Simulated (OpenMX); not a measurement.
A run of OpenMX 3.8.5:

Contents of run.py:

```python
from ase import Atoms
from ase.calculators.openmx import OpenMX
from ase.calculators.mixing import SumCalculator
from dftd4.ase import DFTD4

atoms = Atoms(['Zr', 'B'],
              cell=[[3.30628789, 0.0, 0.0], [0.0, 3.35484189, 0.0], [0.0, 0.0, 2.94334259]],
              scaled_positions=[[0.0, 0.5, 0.14302014], [0.5, 0.0, 0.76846692]],
              pbc=True)

def calculator():
    omx = OpenMX(
        label='ZrB',
        command='openmx',
        nohup=True,
        xc='GGA-PBE',
        kpts=(7, 7, 7),
        system_currentdirectory='./',
        data_path='./DFT_DATA13',
        level_of_fileout=0,
        definition_of_atomic_species=[['Zr', 'Zr7.0-s3p2d2', 'Zr_PBE13'], ['B', 'B7.0-s2p2d1', 'B_PBE13']],
        atoms_speciesandcoordinates_unit='Ang',
        atoms_speciesandcoordinates=[['1', 'Zr', '0', '0', '0', 6.0, 6.0], ['2', 'B', '0', '0', '0', 1.5, 1.5]],
        scf_spinpolarization='off',
        scf_electronictemperature=580.226,
        scf_energycutoff=400.0,
        scf_maxiter=100,
        scf_eigenvaluesolver='band',
        scf_mixing_type='rmm-diisk',
        scf_init_mixing_weight=0.05,
        scf_min_mixing_weight=0.001,
        scf_max_mixing_weight=0.3,
        scf_mixing_history=25,
        scf_mixing_startpulay=8,
        scf_criterion=1e-08,
    )
    return SumCalculator([omx, DFTD4(method='pbe')])

atoms.calc = calculator()
print('stress_eV_A3', atoms.get_stress().round(8).tolist())
print('forces_eV_A', atoms.get_forces().round(6).tolist())
print('energy_eV', round(atoms.get_potential_energy(), 6))
print('dispersion_eV', round(atoms.calc.mixer.calcs[1].get_potential_energy(atoms), 6))
```

Potentials or basis: OpenMX 2013 PBE set, Zr7.0-s3p2d2, B7.0-s2p2d1, grid cutoff 400 Ry.

The run is started by

```sh
$ python run.py > run.log
```

Hardware: 1 thread of AMD EPYC 9R45 96-Core Processor (Zen 5), with other jobs on the host.

**Question.** Estimate the wall time of this run.

**Answer.** It took 56 s on 1 thread of AMD EPYC 9R45 96-Core Processor (Zen 5), on a shared host, peak memory 0.67 GiB. Counts: k points 172, basis 32, scf iterations 17.
